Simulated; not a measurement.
input.yaml

```yaml
crystal:
  lattice:
    - [2.3511848671, 0.0, 0.0]
    - [-1.1755924336, 2.0361858239, 0.0]
    - [0.0, 0.0, 7.6616654794]
  atoms:
    - { symbol: Co, position: [0.0, 0.0, 1.0] }
    - { symbol: Co, position: [0.0, 0.0, 0.5] }
    - { symbol: Co, position: [0.3333333333, 0.6666666667, 0.25] }
    - { symbol: Co, position: [0.6666666667, 0.3333333333, 0.75] }
hamiltonian:
  xc: r2scan
  pseudopotentials:
    kind: paw
    paw:
      Co: "pseudopotentials/Co.paw"
basis:
  ecutwfc: 500
  fft_grid_basis: typed
kpoints:
  mp_grid: { grid: [17, 17, 5], shift: [0, 0, 0] }
magnetization:
  spin_polarized: false
scf:
  occupations: { method: fermi_dirac, width: 0.1 }
  lower_state_search: "off"
output:
  stress: true
```

Terminal output

```
Engine: dft, x86_64-unknown-linux-gnu
Pseudopotentials: kind: paw
Pseudopotential: Co, paw, valence charge 17, recommended cutoff 500 eV (meta_gga) 
Functional definition: r2SCAN
  parameter k0 = 0.174
  parameter k1 = 0.065
  parameter a1 = 4.9479
  exchange = r2scan_x(k0 = k0, k1 = k1, a1 = a1)
  correlation = r2scan_c
Crystal: 4 atoms, lattice volume = 36.680 Å³
Basis set: ecut = 500 eV, 957 PW (Γ), exchange–correlation on 72×72×240 points (64 copies of the dense FFT grid, shifted against one another)
Bands: 41, of which v1, the nominal top of the filled ones, is band 34 counted from 1 (33 counted from 0)
Symmetry: 24 space group operations
Space group: P63/mmc (ITA 194), of the structure as read, at distance tolerance 3.3e-5 Å
k-points: 99 of 1445
Non-local potential: Co, projectors of the file, l = 0: 3, l = 1: 2, l = 2: 3, l = 3: 1
PAW form: soft (Blöchl's): semilocal exchange-correlation on the pseudo side does not see the compensation charge
PAW frozen core: Co, regenerated for the run's functional (the file was generated under x = pbe(κ = 0.804, μ = 0.2195149727645171), c = pbe(β = 0.06672455060314922))
PAW one-centre angular grid: Co, 590 points (default); XC on 160 Gauss nodes
Initial density: superposition of atomic densities (neutral atoms: chi_scale 0, normalization atom), corrected by the library's trained network
Initial wavefunctions: pseudopotential atomic-orbital guess
Functional: x = r2scan, c = r2scan; τ floored in thin density (d = 2e-4 eV/Å³)
SCF iter   1: F=-20524.002511 eV  HF=-20523.798775 eV  |F-HF|=2.04e-1  |Δ(HF+E_count)|=         —  Δρ=1.30e-2  dr2=3.65e-2  dr2_τ=1.41e-1  ethr=1.77e-3  ⟨swp⟩=5.8  Hψ=12887  notcnv=0  defer=10
SCF iter   2: F=-20523.612018 eV  HF=-20524.049774 eV  |F-HF|=4.38e-1  |Δ(HF+E_count)|=   2.51e-1  Δρ=4.11e-2  dr2=4.92e-1  dr2_τ=3.81e-3  ethr=5.36e-5  ⟨swp⟩=2.0  Hψ=8628  notcnv=0  defer=16
SCF iter   3: F=-20522.271409 eV  HF=-20524.099582 eV  |F-HF|=1.83e0  |Δ(HF+E_count)|=   4.98e-2  Δρ=7.72e-2  dr2=2.00e0  dr2_τ=1.63e-2  ethr=5.36e-5  ⟨swp⟩=2.1  Hψ=8296  notcnv=0  defer=16  recentre
SCF iter   4: F=-20524.026760 eV  HF=-20524.033349 eV  |F-HF|=6.59e-3  |Δ(HF+E_count)|=   6.62e-2  Δρ=8.73e-3  dr2=1.53e-2  dr2_τ=1.51e-3  ethr=5.36e-5  ⟨swp⟩=2.1  Hψ=7017  notcnv=0  defer=16
SCF iter   5: F=-20524.035473 eV  HF=-20524.039360 eV  |F-HF|=3.89e-3  |Δ(HF+E_count)|=   6.01e-3  Δρ=5.67e-3  dr2=5.78e-3  dr2_τ=1.72e-4  ethr=2.26e-5  ⟨swp⟩=2.0  Hψ=6245  notcnv=0  defer=16
SCF iter   6: F=-20524.026940 eV  HF=-20524.040295 eV  |F-HF|=1.34e-2  |Δ(HF+E_count)|=   9.35e-4  Δρ=8.16e-3  dr2=1.72e-2  dr2_τ=1.15e-4  ethr=8.50e-6  ⟨swp⟩=2.0  Hψ=8281  notcnv=0  defer=16  recentre
SCF iter   7: F=-20524.035691 eV  HF=-20524.039267 eV  |F-HF|=3.58e-3  |Δ(HF+E_count)|=   1.03e-3  Δρ=3.68e-3  dr2=4.30e-3  dr2_τ=3.27e-5  ethr=8.50e-6  ⟨swp⟩=2.4  Hψ=6291  notcnv=0  defer=16
SCF iter   8: F=-20524.038540 eV  HF=-20524.039183 eV  |F-HF|=6.43e-4  |Δ(HF+E_count)|=   8.47e-5  Δρ=1.49e-3  dr2=7.24e-4  dr2_τ=7.11e-6  ethr=6.32e-6  ⟨swp⟩=1.0  Hψ=4456  notcnv=0  defer=16
SCF iter   9: F=-20524.039169 eV  HF=-20524.039172 eV  |F-HF|=2.84e-6  |Δ(HF+E_count)|=   1.06e-5  Δρ=1.38e-4  dr2=3.81e-6  dr2_τ=9.96e-8  ethr=1.06e-6  ⟨swp⟩=1.0  Hψ=4439  notcnv=0  defer=16
SCF iter  10: F=-20524.039152 eV  HF=-20524.039158 eV  |F-HF|=5.52e-6  |Δ(HF+E_count)|=   1.46e-5  Δρ=1.39e-4  dr2=6.12e-6  dr2_τ=7.51e-8  ethr=5.60e-9  ⟨swp⟩=2.4  Hψ=5720  notcnv=0  defer=16
SCF iter  11: F=-20524.039157 eV  HF=-20524.039157 eV  |F-HF|=2.27e-9  |Δ(HF+E_count)|=   1.96e-7  Δρ=5.34e-6  dr2=4.69e-9  dr2_τ=3.07e-10  ethr=1.47e-10  ⟨swp⟩=3.9  Hψ=16032  notcnv=0
SCF 1 converged in 11 iterations: F = -20524.039157 eV  dr2 = 4.69e-9
SCF converged after 11 iterations
Free energy (F): -20524.039157 eV
Harris-Foulkes:  -20524.039157 eV  (|F-HF|=2.27e-9)
Internal energy: -20523.785785 eV  (E = F + TS)
E sigma→0 (E₀):  -20523.912471 eV
Entropy (-TS):   -0.253372 eV (-63.343 meV/atom)
Fermi energy:    22.593995 eV
--- Per-component energies (eV) ---
  E_band       = -814.948625
  E_kinetic    = 1842.510022
  E_local      = -10363.629045  (includes V_loc(G=0)·N_el)
  E_nonlocal   = 1822.549290
  E_hartree    = 4395.632237
  E_xc         = -638.603333
  E_vxc        = -931.741253  (∫ρ·V_xc dr)
  E_paw        = -6096.328307  (= ΣΔE_a)
  E_vpaw       = -2035.497888  (= ΣTr[D̂ρ^β])
  E_aug_tail   = 0.000127  (compensation charges beyond the density's cutoff)
  E_vtau       = 59.600801  (kinetic-family band-sum trace: ∫τ·v_τ [+ j·A + Jᵃ·Aᵃ] dr)
  E_ewald      = -11484.735952
  E_core_change = -1.180825  (= ΣΔE_core)
  E_smearing   = -0.253372  (= −TS)
  E_closure    = 0.000000  (closes the sum)
  Σ components = -20524.039157   (vs F -20524.039157, Δ=0.00e0)
--- Stress (GPa, compression-positive) ---
       28.559613       0.000000      -0.000000
        0.000000      28.559613       0.000000
       -0.000000       0.000000      28.716785
  P = ⅓ Tr σ = 28.6120 GPa (286.120 kbar)
```

Command:

```sh
dft run input.yaml --threads 1 --pin off --max-ram 3584MiB --backend cpu --events-out ev --progress --plain --runs-dir out
```

On 1 thread of Intel(R) Xeon(R) Platinum 8259CL CPU @ 2.50GHz (Skylake/Cascade Lake) (shared host) this took about 27 s of wall time and 27 s of CPU time.
